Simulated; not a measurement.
Structure optimisation: gallium, simple cubic

Computed with an electronic-structure code, DFT, BLYP, plane waves (420 eV) with PAW, scalar-relativistic. (PAW data from PBE, frozen cores regenerated.)

k-point mesh 11×11×11, Fermi-Dirac smearing 0.1 eV, no spin polarisation. Cell and atoms relax.

Starting structure:

```xyz
1
Lattice="2.7660 0.0000 0.0000 0.0000 2.7660 0.0000 0.0000 0.0000 2.7660" Properties=species:S:1:pos:R:3 pbc="T T T"
Ga    0.0000    0.0000    0.0000
```

What cell does the relaxation end in?

Pm-3m with a = 2.831 Å; 22.69 Å³ per atom against 21.16 at the start (7.2 %).

How much energy does the relaxation gain?

11.3 meV per atom.

The BLYP relaxation behind this took 3.5 s of wall time on 2 threads (processor not recorded). The program was a development build.
